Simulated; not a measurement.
# Ag, hcp: geometry optimisation

Method: DFT, PBE, plane waves (420 eV) with PAW, scalar-relativistic.

k-point mesh 12×12×7, Fermi-Dirac smearing 0.1 eV, no spin polarisation. Cell and atoms relax.

Starting structure:

```
Ag
1.0
     2.88938    0.00000    0.00000
    -1.44469    2.50227    0.00000
     0.00000    0.00000    4.71835
Ag
2
Direct
  0.33333 0.66667 0.25000
  0.66667 0.33333 0.75000
```

Task: The pressure at the start is 5.1 GPa. By how much does the volume change?

Result: From 17.06 to 17.91 Å³ per atom, 5.0 %. The final cell has a = 2.945 Å, c = 4.769 Å (c/a = 1.619).

Task: How much energy does the relaxation gain?

Result: 13.0 meV per atom.

Path of the relaxation (the plane waves are chosen anew near the end, which can shift the energy a little):

| step | E − E(final) (meV/atom) | V (Å³/atom) | P (GPa) | max force (eV/Å) |
| --- | --- | --- | --- | --- |
| 0 | 13.01 | 17.057 | 5.07 | 0.000 |
| 1 | 8.26 | 18.645 | -3.21 | 0.000 |
| 2 | 0.46 | 17.998 | -0.42 | 0.000 |
| 3 | 0.31 | 17.906 | 0.04 | 0.000 |
| 4 | 0.31 | 17.913 | 0.01 | 0.000 |
| 5 | 0.00 | 17.913 | -0.01 | 0.000 |

The PBE relaxation behind this (2 atoms in its input) took 21 s (wall time) on one thread of Intel Xeon Platinum 8259CL (Skylake/Cascade Lake). The command was `dft run input.yaml --threads 1 --pin off --max-ram 3584MiB --backend cpu --events-out ev --progress --plain --runs-dir out`. The host was shared, and the program was a development build.
